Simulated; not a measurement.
## An added B started as a split pair with a B atom in zincblende BAs, 65 atoms, charge +3

Theory: DFT, PBEsol, PAW, plane waves.

Command:

```sh
dft run in.yaml --threads 8 --pin off --max-ram 118750MiB --runs-dir r --events-out ev --progress --plain --backend cuda --devices 0, --max-vram 170GiB
```

The input less its lattice and atoms (starting moments on atoms near the defect: 2 μB in all):

```yaml
crystal:
  symmetry: { detect: false }
kpoints:
  mp_grid: { grid: [1, 1, 1], shift: [0.25, 0.25, 0.25] }
hamiltonian:
  xc: pbesol
total_charge: 3
magnetization:
  spin_polarized: true
scf:
  occupations: { method: fermi_dirac, width: 0.01 }
relax:
  f_tol: 0.03
  max_steps: 80
  escape_saddle: false
  adjacent_minimum: "off"
output:
  forces: true
  eigenvalues: true
  populations: true
  charged_corrections: { epsilon: 9.8 }
```

Start:

```
B As
1.0
     9.53576    0.00000    0.00000
     0.00000    9.53576    0.00000
     0.00000    0.00000    9.53576
B As
33 32
Cartesian
  0.0166 9.5062 9.5223
  0.0175 0.0183 4.7302
  9.5131 4.7760 0.0018
  0.0342 4.7607 4.7390
  4.7546 0.0346 9.5246
  4.7395 0.0470 4.7646
  4.8078 4.7317 0.0145
  4.1359 4.1021 4.7703
  2.3596 2.3881 0.0094
  2.4027 2.3995 4.7740
  2.3565 7.1654 9.5260
  2.3752 7.1302 4.7887
  7.1519 2.3928 9.5325
  7.1256 2.3524 4.7618
  7.1536 7.1651 9.5237
  7.1654 7.1394 4.7716
  2.3963 0.0504 2.4044
  2.3879 0.0402 7.1482
  2.3938 4.7655 2.3439
  2.3817 4.8039 7.1367
  7.1458 0.0276 2.3841
  7.1329 0.0069 7.1152
  7.1490 4.7877 2.3877
  7.1387 4.7652 7.1152
  9.5129 2.3754 2.4102
  0.0096 2.3732 7.1564
  9.5309 7.1708 2.3875
  9.5023 7.1388 7.1392
  4.7858 2.3686 2.3616
  4.7304 2.3861 7.1488
  4.7655 7.1425 2.3673
  4.8035 7.1601 7.1901
  5.4156 5.3944 4.7591
  1.1986 1.2061 1.1854
  1.2152 1.1890 5.9249
  1.1911 5.9491 1.1617
  1.1915 5.9633 5.9369
  5.8890 1.1711 1.2133
  5.9642 1.2188 5.9745
  5.9689 5.9417 1.2209
  5.9658 5.9780 5.9820
  3.5765 3.5622 1.2159
  3.5556 3.5578 5.9235
  3.5502 8.3405 1.2164
  3.5703 8.3439 5.9321
  8.3638 3.6003 1.1895
  8.3684 3.5548 5.9788
  8.3447 8.3557 1.1800
  8.3633 8.3420 5.9584
  3.6227 1.1768 3.5613
  3.5773 1.2342 8.3374
  3.5813 5.9649 3.5568
  3.5867 5.9403 8.3648
  8.3165 1.1836 3.5617
  8.3764 1.1890 8.3395
  8.3203 5.9898 3.5302
  8.3306 5.9444 8.3448
  1.2054 3.5781 3.5896
  1.1795 3.5939 8.3536
  1.1877 8.3786 3.5456
  1.1911 8.3462 8.3856
  5.9484 3.5625 3.5554
  5.9617 3.5613 8.3208
  5.9389 8.3322 3.5602
  5.9253 8.3457 8.3428
```

Steps:

```
 step  energy less the first (eV)  largest force component (eV/Å)
start                       0.000                          27.520
    1                      -8.867                           9.539
    2                     -11.603                           1.878
    3                     -12.060                           0.747
    4                     -12.115                           0.469
    5                     -12.252                           0.342
    6                     -12.310                           0.379
    7                     -12.332                           0.616
    8                     -12.385                           0.452
    9                     -12.434                           1.273
   10                     -12.501                           1.703
   11                     -12.637                           0.189
   12                     -12.643                           0.061
   13                     -12.645                           0.024
```

A structure on the way, about -11.60 eV from the start:

```
B As
1.0
     9.53576    0.00000    0.00000
     0.00000    9.53576    0.00000
     0.00000    0.00000    9.53576
B As
33 32
Direct
  0.99841 0.00072 0.99948
  0.00100 0.99999 0.49760
  0.00023 0.50019 0.00146
  0.99850 0.50019 0.49824
  0.49888 0.99822 0.00120
  0.50107 0.00088 0.49879
  0.50089 0.49970 0.99874
  0.44451 0.44552 0.49691
  0.24872 0.24916 0.00015
  0.23763 0.23673 0.49205
  0.25305 0.75028 0.99731
  0.24932 0.75082 0.50327
  0.74793 0.25195 0.99928
  0.75174 0.25123 0.50269
  0.75117 0.75098 0.99887
  0.76506 0.76735 0.48995
  0.24778 0.99819 0.24797
  0.24980 0.99857 0.75105
  0.24731 0.49527 0.24795
  0.24402 0.50039 0.75337
  0.75113 0.00365 0.24745
  0.75051 0.00175 0.75151
  0.75195 0.50630 0.24822
  0.75567 0.50230 0.74977
  0.99726 0.24974 0.24913
  0.99994 0.24901 0.75092
  0.00429 0.75152 0.24694
  0.00267 0.75061 0.75096
  0.49317 0.24844 0.24665
  0.50100 0.24407 0.75341
  0.50686 0.75209 0.24713
  0.49948 0.75631 0.75006
  0.54926 0.55407 0.48480
  0.12244 0.12492 0.12551
  0.12116 0.12040 0.62874
  0.12752 0.62600 0.12307
  0.12263 0.62341 0.62506
  0.62394 0.12596 0.12348
  0.62564 0.12415 0.62541
  0.62612 0.62535 0.12243
  0.64213 0.64377 0.62872
  0.37356 0.37570 0.12233
  0.35380 0.35355 0.63627
  0.37412 0.87363 0.12646
  0.37484 0.87748 0.62449
  0.87321 0.37407 0.12499
  0.87710 0.37461 0.62618
  0.87438 0.87468 0.12603
  0.87908 0.87932 0.63131
  0.37291 0.12082 0.37311
  0.37350 0.12217 0.87770
  0.36969 0.63149 0.37163
  0.37692 0.62254 0.87362
  0.87507 0.12463 0.37602
  0.87260 0.12710 0.87640
  0.87930 0.62833 0.37320
  0.87744 0.62627 0.87652
  0.12137 0.37328 0.37382
  0.12259 0.37364 0.87752
  0.12560 0.87431 0.37562
  0.12518 0.87514 0.87605
  0.62856 0.37059 0.37303
  0.62481 0.37663 0.87256
  0.62666 0.87990 0.37241
  0.62610 0.87651 0.87640
```

End:

```
B As
1.0
     9.53576    0.00000    0.00000
     0.00000    9.53576    0.00000
     0.00000    0.00000    9.53576
B As
33 32
Direct
  0.00061 0.00101 0.99865
  0.99994 0.00036 0.49887
  0.00044 0.50079 0.99884
  0.00065 0.50126 0.49882
  0.50040 0.00086 0.99884
  0.50085 0.00103 0.49881
  0.50063 0.50104 0.99931
  0.49526 0.49566 0.57906
  0.24879 0.24918 0.99858
  0.25087 0.25127 0.49991
  0.24952 0.75225 0.99959
  0.25187 0.75019 0.49893
  0.75185 0.24992 0.99959
  0.74977 0.25227 0.49895
  0.75225 0.75265 0.99790
  0.74874 0.74914 0.49697
  0.25075 0.00216 0.24967
  0.25023 0.99976 0.74831
  0.24578 0.49899 0.24188
  0.24344 0.50153 0.75855
  0.75090 0.00085 0.24936
  0.75047 0.00166 0.74750
  0.75789 0.50282 0.23970
  0.75575 0.49914 0.75630
  0.00176 0.25115 0.24967
  0.99936 0.25063 0.74831
  0.00045 0.75130 0.24936
  0.00126 0.75087 0.74750
  0.49859 0.24618 0.24189
  0.50114 0.24383 0.75856
  0.50242 0.75830 0.23968
  0.49875 0.75614 0.75630
  0.50404 0.50445 0.42134
  0.12356 0.12396 0.12612
  0.12307 0.12348 0.62520
  0.12122 0.62537 0.12284
  0.12512 0.62323 0.62511
  0.62497 0.12165 0.12285
  0.62281 0.12551 0.62511
  0.62599 0.62640 0.12177
  0.63391 0.63430 0.64440
  0.37298 0.37340 0.12189
  0.36086 0.36125 0.65014
  0.37335 0.87900 0.12219
  0.37511 0.87450 0.62495
  0.87858 0.37376 0.12220
  0.87410 0.37552 0.62494
  0.87479 0.87519 0.12580
  0.87344 0.87385 0.62428
  0.37511 0.12545 0.37597
  0.37284 0.12018 0.87843
  0.36614 0.63735 0.35245
  0.37298 0.62540 0.87814
  0.87434 0.12474 0.37578
  0.87404 0.12382 0.87469
  0.87471 0.62395 0.37428
  0.87750 0.62568 0.87728
  0.12505 0.37552 0.37596
  0.11978 0.37325 0.87843
  0.12431 0.87477 0.37579
  0.12342 0.87444 0.87469
  0.63694 0.36655 0.35245
  0.62499 0.37339 0.87814
  0.62355 0.87511 0.37427
  0.62527 0.87791 0.87728
```

The run converged.

Time: 12 s of wall time on one NVIDIA GB200 with 8 processor threads, on a host shared with other runs; peak host memory 1.9 GiB.

Problem. How much energy did the relaxation gain, and which atom moved most?

Solution. 12.64 eV in 13 steps, from a start with small random displacements (neighbours that lie too close to an added atom are first pushed off); atom 8 (B) moved 1.14 Å, the median atom 0.05 Å (drift of the whole cell removed).

The moment started at 2 μB and ended at 0.0 μB; no other spin state is shown. The program warned that the state may not be the lowest. The one k point has no symmetry partners, which can distort the end along one axis.
